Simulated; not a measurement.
Level of theory: DFT PBE, scalar-relativistic, plane waves, PAW. Settings: cutoff 420 eV, Γ-centred meshes spaced at most about 0.3 Å⁻¹, and about 0.25 Å⁻¹ or finer for metals (2π included), Gaussian smearing. No spin polarisation.

Each guess is relaxed in cell and atoms at zero pressure, on a coarse mesh first where it starts far from rest and then on a converged one. The steps can't lower the symmetry of the start, but it can rise. Energies are static (0 K, no zero-point motion).

Two unrelaxed guesses for Lu₃Au:

A.

```yaml
crystal:
  lattice:
    - [5.59128, 0.00000, 0.00000]
    - [0.00000, 5.59128, 0.00000]
    - [0.00000, 0.00000, 5.59128]
  atoms:
    - { symbol: Lu, position: [0.25000, 0.00000, 0.50000] }
    - { symbol: Lu, position: [0.50000, 0.75000, 0.00000] }
    - { symbol: Lu, position: [0.75000, 0.00000, 0.50000] }
    - { symbol: Lu, position: [0.50000, 0.25000, 0.00000] }
    - { symbol: Lu, position: [0.00000, 0.50000, 0.75000] }
    - { symbol: Lu, position: [0.00000, 0.50000, 0.25000] }
    - { symbol: Au, position: [0.00000, 0.00000, 0.00000] }
    - { symbol: Au, position: [0.50000, 0.50000, 0.50000] }
```

B.

```yaml
crystal:
  lattice:
    - [0.00000, 3.70454, 3.70454]
    - [3.70454, 0.00000, 3.70454]
    - [3.70454, 3.70454, 0.00000]
  atoms:
    - { symbol: Lu, position: [0.25000, 0.25000, 0.25000] }
    - { symbol: Lu, position: [0.75000, 0.75000, 0.75000] }
    - { symbol: Lu, position: [0.50000, 0.50000, 0.50000] }
    - { symbol: Au, position: [0.00000, 0.00000, 0.00000] }
```

**Question.** Do they relax into the same structure? If not, which is lower?

**Answer.** No. A ends lower, by 72 meV/atom. A: Pm-3n at 21.8 Å³/atom → Pm-3n (A15 type) at 24.8 Å³/atom; B: Fm-3m at 25.4 Å³/atom → Fm-3m (BiF3 (D0_3) type) at 24.7 Å³/atom. Counting all near atoms (those within 1.25 times the shortest distance at each site; a plus sign parts nearer from farther groups), the end of A has Lu 2+12, Au 12 and the end of B has Lu 8+6, Au 8+6. End of A. Conventional cell: a = 5.830 Å. Around Lu lie 2 Lu at 2.91 Å, 4 Au at 3.26 Å and 8 Lu at 3.57 Å; around Au lie 12 Lu at 3.26 Å. End of B. Conventional cell: a = 7.342 Å. Around Lu on a site of symmetry -43m lie 4 Au at 3.18 Å, 4 Lu at 3.18 Å and 6 Lu at 3.67 Å; Lu on a site of symmetry m-3m is surrounded by 8 Lu at 3.18 Å and 6 Au at 3.67 Å; Au has 8 Lu at 3.18 Å and 6 Lu at 3.67 Å.

Ends held by symmetry can be saddle points. Spin–orbit coupling, which can matter for Au, is left out.
